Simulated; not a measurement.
Stability checks on a candidate for LaYO

It was reached by relaxing an invented guess, and it needn't be the stable form of this composition.

These are results of DFT PBE, scalar-relativistic, plane waves, PAW, not measurements. Plane waves to 420 eV, a 10×10×4 mesh through Γ for the 6-atom cell and 0.10 eV Gaussian smearing; no spin polarisation.

```xyz
6
Lattice="3.7384 0.0000 0.0000 0.0000 3.7384 0.0000 0.0000 0.0000 9.6994" Properties=species:S:1:pos:R:3 pbc="T T T"
La    1.8692    0.0000    6.0507
La    0.0000    1.8692    3.6487
Y     0.0000    1.8692    8.4792
Y     1.8692    0.0000    1.2202
O     0.0000    1.8692    6.2184
O     1.8692    0.0000    3.4810
```

Energies over the elements count from the elements' standard structures at the same level (O₂ as a molecule), with no fitted energy shifts.

**Question.** These tests were run: energy against the elements; random kick, then relaxation without symmetry; phonons on a 2×2×1 q mesh; elastic tensor. What do they show?

**Answer.**

```
                                         test                         result
                  energy against the elements                  −1.84 eV/atom
random kick, then relaxation without symmetry                        returns
                    phonons on a 2×2×1 q mesh  no imaginary mode on the mesh
                               elastic tensor        least eigenvalue 44 GPa
```

It fails none of these tests. Other phases of the system weren't compared here, so this isn't yet thermodynamic stability.

The kick test ran on a coarse mesh. The run for the phonons used a 10×10×4 k mesh and Fermi–Dirac smearing of 0.15 eV. The run for the elastic tensor used a 10×10×4 k mesh and Fermi–Dirac smearing of 0.15 eV.

Wall times, where recorded: PBE single point (6 atoms), 2.3 s; PBE cell relaxation (3 runs, 6 atoms), 27 to 90 s each; PBE elastic-constant run (6 atoms), 14 min; PBE phonon run, 15 min. They ran on one thread of Intel Xeon Platinum 8559C (Emerald Rapids). Launch command: `dft run input.yaml --threads 1 --pin off --max-ram 2560MiB --backend cpu --events-out ev --progress --plain --runs-dir out`. The times give a sense of scale, and aren't a controlled comparison. The hosts were shared, and the program was a development build.
